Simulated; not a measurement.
An ordered 4-atom cell of ScAlN2 on the wurtzite lattice (P3m1), relaxed with r2SCAN: the symmetry is P3m1 (No. 156, trigonal); a = 3.322 Å, c = 5.167 Å in the conventional setting, 12.35 Å³ an atom. Al has 4 N at 1.88–1.98 Å; Sc has 4 N at 2.02–2.16 Å; N has 1 Al at 1.88 Å and 3 Sc at 2.02 Å; N has 3 Al at 1.98 Å and 1 Sc at 2.16 Å. One-shot G0W0@PBE in a PAW code on a 6×6×4 mesh (contour deformation, no spin-orbit coupling), from a PBE gap of 3.213 eV over the mesh points (the G0W0 gap is indirect on the mesh); the number N of bands summed and the screening cutoff rise together. Note: simulated data, non-magnetic, for a generated structure that need not be the stable one.

```tsv
N	cutoff (eV)	1000/N	G0W0 gap (eV)
124	100	8.065	4.048
282	180	3.546	4.202
```

**Lay a straight line in 1000/N through these rows.** The slope is -0.0341 eV per unit of 1000/N and the intercept 4.323 eV.

**Predict the gap at N = 537 (260 eV).** 4.323 + (-0.0341) × 1.862 = 4.260 eV; the run gives 4.249 eV, -0.011 eV from the line.

**With that run's result added, what limit do the last two rows suggest?** Their slope is (4.249 − 4.202)/(1.862 − 3.546) = -0.0279, which meets 1/N = 0 at 4.30 eV, against 4.323 eV from the first line. The slope flattens, so the first line overshoots; the k mesh isn't extrapolated.

Time and hardware: 3 timed runs behind this (inputs of 4 atoms) took 28 to 30 s of wall time each, on one NVIDIA H100 GPU, with 2 threads of AMD EPYC 7R13 (Zen 3). The hosts were shared, and the program was a development build.
